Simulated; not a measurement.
Method: DFT PBE, scalar-relativistic, plane waves, PAW. Settings: cutoff 420 eV, Γ-centred meshes spaced at most about 0.3 Å⁻¹, and about 0.25 Å⁻¹ or finer for metals (2π included), Gaussian smearing. No spin polarisation in the final relaxations.

All energies are static (0 K, no zero-point motion).

Two relaxed structures of Ag₂F:

1.

```
CELL_PARAMETERS angstrom
2.86996 -3.67792 0.00000
2.86996 3.67792 0.00000
0.00000 0.00000 2.88256
ATOMIC_POSITIONS crystal
Ag 0.00000 0.50000 0.50000
Ag 0.50000 0.00000 0.50000
F 0.50000 0.50000 0.50000
```

2.

```
CELL_PARAMETERS angstrom
2.95803 0.00000 0.00000
-1.47901 2.56173 0.00000
0.00000 0.00000 6.84877
ATOMIC_POSITIONS crystal
Ag 0.00000 0.00000 0.19218
Ag 0.00000 0.00000 0.80782
F 0.00000 0.00000 0.50000
```

Question: Which form is favoured at zero pressure, and by what margin per atom?

Answer: Cell 2 is lower, by 195 meV/atom. Cell 1 has space group Cmmm (No. 65), 20.3 Å³/atom and no gap on its mesh; cell 2 has space group P6/mmm (No. 191), 17.3 Å³/atom and no gap. Counting F atoms around Ag (those within 1.25 times the shortest such distance or 1.15 times the sum of covalent radii), cell 1 has Ag 2 and cell 2 has Ag 1. The denser one is the lower, and pressure would at first widen the difference. In cell 1, around Ag lie 2 F at 2.33 Å and 4 Ag at 2.87–2.88 Å; F is surrounded by 4 Ag at 2.33 Å and 2 F at 2.88 Å. In cell 2, Ag has 1 F at 2.11 Å, 1 Ag at 2.63 Å and 6 Ag at 2.96 Å; F has 2 Ag at 2.11 Å. Both come from invented guesses. The part of the Crystallography Open Database at hand lists Ag2F in space group No. 164, which no cell shown has.

In Cmmm, P6/mmm an odd number of electrons in the primitive cell allows no gap without spin; a larger cell or a magnetic state could open one. Cells relaxed within their symmetry can be saddle points.

Time and hardware: of two of the runs behind this (PBE cell relaxation; inputs of 3 atoms), the shorter took 60 s of wall time and the longer 4.2 min, on one thread of Arm Neoverse V1 or Arm Neoverse V2. Launch command: `dft run input.yaml --threads 1 --pin off --max-ram 2048MiB --backend cpu --events-out ev --progress --plain --runs-dir out`. The hosts were shared with other jobs. The program was a development build.
